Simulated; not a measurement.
The elements of this relaxed trial crystal are hidden behind letters.

```
lattice vectors (Å)
   3.3700    0.0000    0.0000
   0.0000    3.3700    0.0000
   0.0000    0.0000    4.7143
fractional positions
X 0.5000 0.5000 0.5000
Z 0.0000 0.0000 0.0000
```

Level of theory: DFT PBE, scalar-relativistic, plane waves, PAW. The final run on the 2-atom cell used 420 eV, a Γ-centred 14×14×10 mesh, 0.10 eV smearing and no spin polarisation.

- Space group: P4/mmm (No. 123)
- Conventional cell: a = 3.370 Å, c = 4.714 Å
- Volume per atom: 26.77 Å³
- Density: 6.82 g/cm³
- Formation energy: +0.06 eV/atom
- Gap on the 14×14×10 mesh of the 2-atom cell: 0 eV (a metal)

Energies are uncorrected and count from the elements' standard states at the same level.

**Question.** X is a lanthanide and Z is a d-block element of period 4. Which elements are they?

**Answer.** X = Lu, Z = Sc, so the formula is LuSc, here in the CuAu (L1_0) type. Density times volume gives a mean mass of 6.82 × 26.77/1.6605 = 109.9 u per atom, and this set has 110.0 u. Lu has 8 Sc at 3.35 Å and 4 Lu at 3.37 Å; Sc has 8 Lu at 3.35 Å and 4 Sc at 3.37 Å. Other sets within the hints have nearly the same mass, so mass alone doesn't settle it; this one was computed.

A structure relaxed within its symmetry needn't be a true minimum. Another cell of the same search, in Pmma, lies 45 meV/atom lower, so this cell isn't the stable form at this level.

Wall times, where recorded: PBE single point (2 atoms), 7.8 s; PBE cell relaxation (3 runs, 2 to 4 atoms), 52 s to 2.7 min each. They ran on one thread of Intel Xeon at 2.7 GHz. Launch command: `dft run input.yaml --threads 1 --pin off --max-ram 2560MiB --backend cpu --events-out ev --progress --plain --runs-dir out`. The times give a sense of scale, and aren't a controlled comparison. The hosts were shared, so the times are rough. The program was a development build.
